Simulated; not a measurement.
**Two states of Gd$_{2}$SO$_{2}$**

```xyz
5
Lattice="1.8216 3.2499 -0.0603 -1.8905 3.2896 0.0320 -0.1598 -0.0283 6.4260" Properties=species:S:1:pos:R:3 pbc="T T T"
O    -0.1201    2.1364    2.3551
O    -0.1447    4.3265    4.0535
Gd   -0.0108    4.4409    1.7100
Gd   -0.0503    2.1173    4.6932
S    -1.9624    3.3025    6.4039
```

Method: r2SCAN, with U_eff = 3.22 eV on Gd f, V = 1.09 eV between Gd f and S p within 3.213 Å (all-electron-ortho-atomic projectors); PAW, plane waves to 500 eV, 6×6×3 (shifted by 0.5, 0.5, 0 steps) mesh, methfessel-paxton occupations (width 0.0287 eV), atoms fixed.

State A: Gd3 down, Gd4 up (collinear spin). State B: Gd3 up, Gd4 up (collinear spin).

Q: Which state is lower, and how do they differ?

A: State A is lower by 2.0 meV an atom at zero smearing.

| state | free energy (meV/atom) | largest moment in a small sphere (μB) | net moment (μB/cell) | gap on mesh (eV) | pressure (GPa) | largest force (eV/Å) |
| --- | --- | --- | --- | --- | --- | --- |
| A | 0.0 | 6.83 | 0.00 | 3.68 | 16.0 | 2.43 |
| B | 2.0 | 6.83 | 14.00 | 3.46 | 16.1 | 2.43 |

Origin: a strained cell with displaced atoms, so it need not be a known compound. Caveats: an odd or shifted mesh can miss the band edges, so this level's true gap may be smaller; atoms or cell far from equilibrium.

Of two timed runs behind this (inputs of 5 atoms), the shorter needed 2.4 min of wall time and the longer 3.2 min, on one thread (processor not recorded). The program was a development build.
